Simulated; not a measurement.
ScBr3: reading a single point

```
Br Sc
1.0
     3.31350    5.73916    0.00000
    -3.31350    5.73916    0.00000
     0.00000   -3.82611    6.15227
Br Sc
6 2
Direct
  0.08200 0.41530 0.24600
  0.74870 0.08200 0.24600
  0.41530 0.74870 0.24600
  0.91800 0.58470 0.75400
  0.25130 0.91800 0.75400
  0.58470 0.25130 0.75400
  0.33330 0.33330 0.99990
  0.66670 0.66670 0.00010
```

Method: PBE, no spin polarisation; PAW, plane waves to 420 eV, 5×5×5 Γ-centred mesh, gaussian occupations (width 0.074 eV), atoms fixed.

(1) What is the formation energy?

(2) Metal or insulator? Give the gap.

(3) Which atom feels the largest force, and which way?

(4) Which element gives electrons and which takes them?

Origin: a known structure type with other elements, at an estimated volume, so it need not be a known compound.

## Answers

(1) -1.71 eV an atom against the elements' usual phases (free molecules for gases, crystals otherwise, with no correction for O₂ or N₂), so it is bound against them; other compounds may still compete. Relaxing would lower it.

(2) The gap is 2.57 eV, indirect (the least direct gap found is 2.82 eV). A semilocal functional usually gives too small a gap.

(3) The largest is on Br6 (and as large on other atoms): 0.38 eV/Å, components (-0.33, -0.01, 0.19). It makes 49° with the line to a nearest neighbour, Sc7 at 2.68 Å.

(4) Bader charges in e: Sc +1.84, Br -0.61. In the mean Sc gives up most and Br takes most.

Time and hardware: the run behind this (8 atoms in its input) took 98 s (wall time) on one thread (processor not recorded). The program was a development build.
